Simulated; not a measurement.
## FeAs: levels along high-symmetry lines

```
CELL_PARAMETERS angstrom
0.00000 2.49140 2.49140
2.49140 0.00000 2.49140
2.49140 2.49140 0.00000
ATOMIC_POSITIONS crystal
Fe 0.00000 0.00000 0.00000
As 0.50000 0.50000 0.50000
```

Atom numbers follow the list: Fe1, As2.

The structure comes from a relaxation in the same program, started in the rocksalt type, and has space group Fm-3m. Whether it is a known phase or the ground state wasn't checked.

Other magnetic orders may lie lower; this is the state that the run reached.

These are results of an electronic-structure code, DFT, PBE, all-electron LAPW, scalar-relativistic, not measurements.

The runs use a Γ-centred 15×15×15 k mesh, Fermi–Dirac smearing of 0.05 eV, basis error target 1 meV/atom, spin-polarised from start moments Fe1 3 μB, ending with a cell moment of 2.41 μB.

Points in fractions of the reciprocal vectors of this cell: Γ (0, 0, 0), X (0.5, 0, 0.5), U (0.625, 0.25, 0.625), K (0.375, 0.375, 0.75), L (0.5, 0.5, 0.5), W (0.5, 0.25, 0.75). The path joins them by straight lines in the order Γ–X–U–K–Γ–L–W–X; legs that retrace an earlier one aren't tabulated. Energies are in eV from the Fermi level.

(1) Metal or insulator at this level of theory?

(2) Tabulate bands 16 to 22 of the spin-down channel, counted from the lowest band of the run, along the path.

Answers

(1) No gap opens: metallic or semimetallic.

(2) 
```csv
k (1/Å),point,band 16,band 17,band 18,band 19,band 20,band 21,band 22
0.00,Γ,-0.78,-0.76,-0.76,-0.76,1.26,1.26,1.26
0.32,,-1.06,-1.06,-0.93,-0.72,1.34,1.34,1.52
0.63,,-1.49,-1.49,-1.33,-0.58,1.14,1.14,1.79
0.95,,-1.70,-1.69,-1.69,-0.44,0.64,0.64,1.47
1.26,X,-1.85,-1.72,-1.72,-0.39,0.37,0.37,0.72
1.37,,-2.40,-1.83,-1.35,-0.22,0.36,0.38,0.72
1.48,,-3.15,-2.07,-1.05,0.19,0.34,0.41,0.71
1.60,,-3.91,-2.31,-0.78,0.29,0.47,0.67,0.71
1.71,U,-4.58,-2.51,-0.52,0.24,0.54,0.62,1.30
1.90,,-4.50,-2.85,-0.25,0.20,0.44,0.74,1.27
2.09,,-4.24,-3.18,0.02,0.10,0.34,0.92,1.03
2.29,,-4.50,-2.85,-0.25,0.20,0.44,0.74,1.27
2.48,K,-4.58,-2.51,-0.52,0.24,0.54,0.62,1.30
2.81,,-4.02,-2.78,-0.03,0.11,0.50,0.88,3.24
3.15,,-2.70,-2.46,-0.37,-0.18,0.70,1.25,4.08
3.48,,-1.59,-1.40,-0.65,-0.59,0.79,1.36,2.49
3.82,Γ,-0.78,-0.76,-0.76,-0.76,1.26,1.26,1.26
4.09,,-1.32,-1.32,-0.65,-0.65,0.63,1.91,1.91
4.36,,-2.13,-2.13,-0.37,-0.37,0.36,2.97,2.97
4.64,,-2.69,-2.69,-0.05,-0.05,0.42,3.89,3.89
4.91,L,-2.88,-2.88,0.10,0.10,0.50,4.35,4.35
5.13,,-3.10,-2.86,0.06,0.10,0.45,3.01,3.54
5.35,,-3.66,-2.86,0.02,0.07,0.36,1.81,2.08
5.58,,-4.24,-3.18,0.02,0.10,0.34,0.92,1.03
5.80,W,-4.49,-3.69,0.23,0.23,0.25,0.37,0.67
5.96,,-3.93,-3.49,-0.02,0.21,0.35,0.37,0.68
6.12,,-3.28,-2.93,-0.45,0.09,0.37,0.38,0.71
6.27,,-2.55,-2.19,-1.06,-0.15,0.37,0.37,0.72
6.43,X,-1.85,-1.72,-1.72,-0.39,0.37,0.37,0.72
```

Cost: the run behind this (2 atoms in its input) took 97 s on one thread (processor not recorded). The program was a development build.
